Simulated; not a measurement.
# TiB and its competing phases

These are results of an electronic-structure code, DFT PBE, scalar-relativistic, plane waves, PAW, not measurements. Settings: cutoff 420 eV, Γ-centred meshes spaced at most about 0.3 Å⁻¹, and about 0.25 Å⁻¹ or finer for metals (2π included), Gaussian smearing. No spin polarisation.

Formation energies are uncorrected and refer to the elements' standard structures at the same level.

These are static total energies at zero pressure.

The competitors are the elements and 5 reference phases of this chemical system (from databases or known types: Ti2B, Ti3B, Ti3B4, TiB, TiB2), relaxed at the same level; other known phases may be missing.

The candidate was reached from: PbSe type (Fm-3m).

```xyz
2
Lattice="0.0000 2.2655 2.2655 2.2655 0.0000 2.2655 2.2655 2.2655 0.0000" Properties=species:S:1:pos:R:3 pbc="T T T"
Ti    0.0000    0.0000    0.0000
B     2.2655    2.2655    2.2655
```

Task: Is it stable, and against what?

Result: Not the lowest form: another structure of the same formula lies lower. Its formation energy is -0.325 eV/atom. The lowest competing phase at this composition is this:

| phase | space group | source | share of atoms | ΔE_f (eV/atom) |
| --- | --- | --- | --- | --- |
| TiB | Pnma (No. 62) | COD | 1.0000 | -0.842 |

The candidate lies 0.52 eV/atom above this phase. The candidate matches no cell in the subsets of the Crystallography Open Database and the Materials Project at hand. A phase this far over the hull is unlikely to be made. It has the rock salt type.
